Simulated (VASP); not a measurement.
# Si5Ge11 (Cm) in VASP: band structure with PBEsol

Aim: the band structure of Si5Ge11 with PBEsol.

All numbers are computed with VASP 6.6.1; they aren't measurements. Logs are shortened: lines on timing, memory, paths and dates and some standing lists are left out, and cuts for length are marked.

### Step 1. The crystal as given

The structure is monoclinic, space group Cm (No. 8). The conventional cell has a = 13.687 Å, b = 7.903 Å, c = 7.904 Å, α = 90.00°, β = 125.25°, γ = 90.00°. Ge (site symmetry m) is surrounded by 3 Si at 2.42 Å and 1 Ge at 2.46 Å. Ge (site symmetry 1) has 1 Si at 2.40 Å and 3 Ge at 2.44 Å as nearest neighbours. Around Ge (site symmetry 1) lie 2 Si at 2.41 Å and 2 Ge at 2.45 Å. Ge (site symmetry m) has 4 Ge at 2.43 Å as nearest neighbours. Ge (site symmetry m) is surrounded by 1 Si at 2.41 Å and 3 Ge at 2.43 to 2.44 Å. Ge (site symmetry m) is surrounded by 1 Si at 2.40 Å and 3 Ge at 2.44 to 2.46 Å. Ge (site symmetry m) has 1 Si at 2.41 Å and 3 Ge at 2.43 to 2.45 Å as nearest neighbours. Ge (site symmetry 1) has 1 Si at 2.40 Å and 3 Ge at 2.43 to 2.45 Å as nearest neighbours.

The cell was built by a generator and needn't be a form met in nature.

### Step 2. Band structure, PBEsol

File INCAR:

```
ALGO     = Fast           # electronic algorithm
EDIFF    = 1E-6           # SCF threshold, eV
ENCUT    = 520            # plane-wave cutoff, eV
GGA      = PS             # functional
ICORELEVEL= 1            
ISIF     = 2              # what is computed and relaxed
ISMEAR   = 0              # smearing method
LASPH    = True           # aspherical terms in the spheres
LCHARG   = False          # write CHGCAR
LREAL    = False          # projectors in reciprocal space
LUSENCCL = False        
LWAVE    = False          # write WAVECAR
NBANDS   = 101            # bands
NELM     = 80             # most SCF steps
PREC     = Accurate       # precision mode
SIGMA    = 0.03           # smearing width, eV
```

File KPOINTS:

```
k-points
0
Gamma
  6 6 6
```

File POSCAR:

```
Si5Ge11                                 
1.0
    0.0002917129      5.5881352221     -5.5879170131
    5.5884269350      5.5884269350     -0.0000000000
    5.5895151812     -0.0010882462     -5.5892969014
  Ge              Si            
    11     5
Direct
     0.4955407848081695    0.0014805660189622    0.5014980831539060
     0.0045412221951420    0.9984181543887383    0.4984361766024367
     0.0045412221951420    0.4986044468136903    0.4984361766024367
     0.4968775231364381    0.9970681091958354    0.0030311017954650
     0.4968775231364381    0.5030232658722614    0.0030311017954650
     0.0001085954250786    0.4999624381627558    0.9999665282494169
     0.8706630452076028    0.3764143683045685    0.3765082181832672
     0.8763806264639823    0.8764617393194115    0.3706958948971876
     0.3765705306564421    0.3763731810450182    0.8706831072535286
     0.8763855796818086    0.3706581835522252    0.8764199467053613
     0.8763855796818086    0.8765362900605977    0.8764199467053613
     0.4970593395052587    0.5028337779598867    0.4972731045749680
     0.0042505384517348    0.9985190158143928    0.9987114299194796
     0.3763882763185602    0.3762827373318574    0.3762942223024814
     0.3763882763185602    0.8710347640471010    0.3762942223024814
     0.3710413368178405    0.8763289621126975    0.8763007389567645
```

File KPOINTS_OPT:

```
explicit points
6
Reciprocal
 0.0000000000  0.0000000000  0.0000000000 1
 0.3750000000  0.3750000000  0.7500000000 1
 0.5000000000  0.5000000000  0.5000000000 1
 0.6250000000  0.2500000000  0.6250000000 1
 0.5000000000  0.2500000000  0.7500000000 1
 0.5000000000  0.0000000000  0.5000000000 1
```

Potentials or basis: VASP PAW PBE potentials, release 64 (Ge_d, Si).

The run is started by

```
$ cat potpaw_PBE.64/Ge_d/POTCAR potpaw_PBE.64/Si/POTCAR > POTCAR
$ mpirun -np 1 vasp_std > vasp.out
```

OUTCAR:

```text
EDIFF = 1E-6
   ENCUT = 520
   GGA = PS
   ISIF = 2
   ISMEAR = 0
   LASPH = True
   LREAL = False
   NELM = 80
   PREC = Accurate

 ion  position               nearest neighbor table
   1  0.496  0.001  0.501-  14 2.42  15 2.42  16 2.42   8 2.46
   2  0.005  0.998  0.498-  15 2.40   8 2.44   7 2.44  11 2.44
   3  0.005  0.499  0.498-  14 2.40   8 2.44   7 2.44  10 2.44
   4  0.497  0.997  0.003-  16 2.41  15 2.41   9 2.45  11 2.45
   5  0.497  0.503  0.003-  16 2.41  14 2.41   9 2.45  10 2.45
   6  0.000  0.500  1.000-   9 2.43  11 2.43  10 2.43   7 2.43
[... 8 lines left out ...]
  15  0.376  0.871  0.376-  12 2.38   2 2.40   4 2.41   1 2.42
  16  0.371  0.876  0.876-  13 2.37   5 2.41   4 2.41   1 2.42

  LATTYP: Found a base centered monoclinic cell.
 ALAT       =    13.6874853917
 B/A-ratio  =     0.5774054867
 C/A-ratio  =     0.5774877946
 COS(beta)  =    -0.5772026583

  Lattice vectors:

 A1 = (  -5.5881352221,  -0.0002917129,  -5.5879170131)
 A2 = (   0.0002917129,   5.5881352221,  -5.5879170131)
 A3 = (   5.5892234683,  -5.5892234683,  -0.0013798883)

Analysis of symmetry for initial positions (statically):
=====================================================================
 Subroutine PRICEL returns:
 Original cell was already a primitive cell.

 Routine SETGRP: Setting up the symmetry group for a
 base centered monoclinic supercell.

 Subroutine GETGRP returns: Found  2 space group operations
 (whereof  2 operations were pure point group operations)
 out of a pool of  4 trial point group operations.

The static configuration has the point symmetry C_1h.

Analysis of symmetry for dynamics (positions and initial velocities):
=====================================================================
 Subroutine PRICEL returns:
 Original cell was already a primitive cell.

 Routine SETGRP: Setting up the symmetry group for a
 base centered monoclinic supercell.

 Subroutine GETGRP returns: Found  2 space group operations
 (whereof  2 operations were pure point group operations)
 out of a pool of  4 trial point group operations.

The dynamic configuration has the point symmetry C_1h.

 Subroutine INISYM returns: Found  2 space group operations
[... 137 lines left out ...]
   NUPDOWN=      -1.0000    fix difference up-down
   EMIN   =  10.00;   EMAX   =-10.00  energy-range for DOS
   EFERMI =   0.00;   METHOD = LEGACY
   ISMEAR =     0;   SIGMA  =   0.03  broadening in eV -4-tet -1-fermi 0-gaus
   EFERMI_NEDOS =   21; number of points for ismear=-14 and -15
   IALGO  =     68    algorithm
   IMIX   =      4    mixing-type and parameters
     AMIX     =   0.40;   BMIX     =  1.00
     AMIX_MAG =   1.60;   BMIX_MAG =  1.00
  volume/ion in A,a.u.               =      21.82       147.25
  Fermi-wavevector in a.u.,A,eV,Ry     =   1.297975  2.452817 22.922273  1.684740
  Thomas-Fermi vector in A             =   2.429333
   LORBIT       =      0    0 simple, 1 ext, 2 COOP (PROOUT), +10 PAW based schemes
   GGA     = PS    functional components
   LHFCALC =     F    Hartree Fock is set to
   AEXX    =    0.0000 exact exchange contribution
   IVDW    =     0    specifies the selected vdW correction
   LEPSILON=     F    determine dielectric tensor
   LRPA    =     F    only Hartree local field effects (RPA)
 non-spin polarized calculation
 RMM-DIIS sequential band-by-band and
 Gauss-broadening in eV      SIGMA  =   0.03
  energy-cutoff  :      520.00
  volume of cell :      349.12
 maximum number of plane-waves:      9435
   NGX = 29   NGY = 29   NGZ = 29

 number of electron     173.9999998 magnetization

 Free energy of the ion-electron system (eV)
  ---------------------------------------------------
  ext. energy  EPLUGINS =         0.00000000
  ---------------------------------------------------
  free energy    TOTEN  =       -82.87286313 eV

  energy without entropy =      -82.87286313  energy(sigma->0) =      -82.87286313

 the core state eigenenergies are
   1-  1s -10949.8582  2s  -1361.6835  2p  -1188.5459  3s   -158.5242  3p   -105.6507

   2-  1s -10949.8057  2s  -1361.6345  2p  -1188.4965  3s   -158.4830  3p   -105.6101

   3-  1s -10949.8057  2s  -1361.6345  2p  -1188.4965  3s   -158.4830  3p   -105.6101
[... 17 lines left out ...]
  12-  1s  -1775.2472  2s   -129.1723  2p    -85.2020
  13-  1s  -1775.2310  2s   -129.1599  2p    -85.1895
  14-  1s  -1775.3120  2s   -129.2234  2p    -85.2542
  15-  1s  -1775.3120  2s   -129.2234  2p    -85.2542
  16-  1s  -1775.3089  2s   -129.2210  2p    -85.2517

 E-fermi :   5.2339     XC(G=0):  -9.9686

 val. band max:        5.1300328401   @ k =   0.0000   0.0000   0.0000
 cond. band min:       5.3375924333   @ k =   0.0000   0.0000   0.0000
 fundamental gap:      0.2075595931
 Fermi energy:         5.2339230278

 k-point     1 :       0.0000    0.0000    0.0000
  band No.  band energies     occupation
      1     -19.4919      2.00000
      2     -19.4869      2.00000
      3     -19.4855      2.00000
      4     -19.4843      2.00000
      5     -19.4769      2.00000
      6     -19.4734      2.00000
[... 2437 lines left out ...]
     98       8.5740      0.00000
     99       8.8910      0.00000

 [... further k-points ...]

 [bands above 99 left out]

------------------------ aborting loop because EDIFF is reached ----------------------------------------

  FORCE on cell =-STRESS in cart. coord.  units (eV):
  Direction    XX          YY          ZZ          XY          YZ          ZX
  --------------------------------------------------------------------------------------
  -------------------------------------------------------------------------------------
  Total        0.1162184      0.1162184      0.1152482      0.0093754     -0.0116535      0.0116536
  in kB        0.5333481      0.5333481      0.5288958      0.0430254     -0.0534802      0.0534804
  external PRESSURE =       0.5318640 kB  Pullay stress =       0.0000000 kB

 VOLUME and BASIS-vectors are now :
 -----------------------------------------------------------------------------
  energy-cutoff  :      520.00
  volume of cell :      349.12
      direct lattice vectors                 reciprocal lattice vectors
     0.000291713  5.588135222 -5.587917013    -0.089468912  0.089468912 -0.089489826
     5.588426935  5.588426935 -0.000000000     0.089481660  0.089459572  0.089467737
     5.589515181 -0.001088246 -5.589296901     0.089446824 -0.089446824 -0.089445647

 POSITION                                       TOTAL-FORCE (eV/Angst)
 -----------------------------------------------------------------------------------
      2.81155      2.77688     -5.57206         0.001101     -0.001101     -0.001315
      8.36560      5.60442     -2.81128         0.000366     -0.001462     -0.000954
      5.57243      2.81125     -2.81128         0.001462     -0.000366     -0.000954
      5.58913      8.34866     -2.79345         0.001941     -0.001623     -0.000539
      2.82820      5.58772     -2.79345         0.001623     -0.001941     -0.000539
      8.38333      2.79352     -5.58972         0.000816     -0.000816     -0.001897
[... 8 lines left out ...]
      6.97113      6.97061     -4.20645        -0.001089      0.003487     -0.000153
      9.79550      6.96978     -6.97125        -0.003135      0.003135      0.000645
 -----------------------------------------------------------------------------------
    total drift:                                0.000465     -0.000469      0.000212

  FREE ENERGIE OF THE ION-ELECTRON SYSTEM (eV)
  ---------------------------------------------------
  free  energy   TOTEN  =       -82.8728631347 eV

  energy  without entropy=      -82.8728631337  energy(sigma->0) =      -82.87286313
```

OSZICAR:

```text
N       E                     dE             d eps       ncg     rms          rms(c)
DAV:   1     0.257775493608E+04    0.25778E+04   -0.73358E+04 16805   0.420E+03
DAV:   2     0.485092080535E+03   -0.20927E+04   -0.20250E+04 13736   0.121E+03
[... 22 lines left out ...]
DAV:   1     0.419457042569E+05   -0.12726E+05     1443
DAV:   2     0.293069159728E+05   -0.12639E+05     1212
DAV:   3     0.262910824232E+05   -0.30158E+04     1289
DAV:   4     0.259388164937E+05   -0.35227E+03     1422
DAV:   5     0.259221070837E+05   -0.16709E+02     1376
DAV:   6     0.259215141644E+05   -0.59292E+00     1688
DAV:   7     0.259214952573E+05   -0.18907E-01     1704
DAV:   8     0.259214944520E+05   -0.80537E-03     1752
DAV:   9     0.259214944247E+05   -0.27249E-04     1128
DAV:  10     0.259214944233E+05   -0.13970E-05     1016
DAV:  11     0.259214944232E+05   -0.77685E-07      872
```

Wall time 44 min (1 × NVIDIA H100 80GB with 1 thread of AMD EPYC 7R13 (Zen 3), shared host); peak memory 3.6 GiB.

Results:

```yaml
Free_energy: -82.8729 eV
Pressure: 0.1 GPa
Largest_force: 0.004 eV/Å
Band_gap_on_the_k_mesh: 0.21 eV, direct
Band_gap_along_the_path: 0.21 eV, direct
```

Forces on the atoms (eV/Å):
```
Ge   0.001 -0.001 -0.001
Ge   0.000 -0.001 -0.001
Ge   0.001  0.000 -0.001
Ge   0.002 -0.002 -0.001
Ge   0.002 -0.002 -0.001
Ge   0.001 -0.001 -0.002
Ge   0.000  0.000  0.000
Ge   0.001 -0.001  0.002
Ge  -0.003  0.003 -0.002
Ge  -0.001  0.000  0.004
Ge   0.000  0.001  0.004
Si   0.002 -0.002  0.001
Si   0.001 -0.001 -0.003
Si  -0.003  0.001  0.000
Si  -0.001  0.003  0.000
Si  -0.003  0.003  0.001
```

Core levels (eV, on the scale of the bands):
```
atom                                                     levels
1 Ge  1s -10949.9, 2s -1361.7, 2p -1188.5, 3s -158.5, 3p -105.7
2 Ge  1s -10949.8, 2s -1361.6, 2p -1188.5, 3s -158.5, 3p -105.6
3 Ge  1s -10949.8, 2s -1361.6, 2p -1188.5, 3s -158.5, 3p -105.6
4 Ge  1s -10949.8, 2s -1361.7, 2p -1188.5, 3s -158.5, 3p -105.6
5 Ge  1s -10949.8, 2s -1361.7, 2p -1188.5, 3s -158.5, 3p -105.6
6 Ge  1s -10949.8, 2s -1361.6, 2p -1188.5, 3s -158.5, 3p -105.6
```

Caveat: the PAW data sets were made with another functional, which shifts forces and pressure a little. A hybrid or GW would open this gap; PBEsol tends to underestimate it.
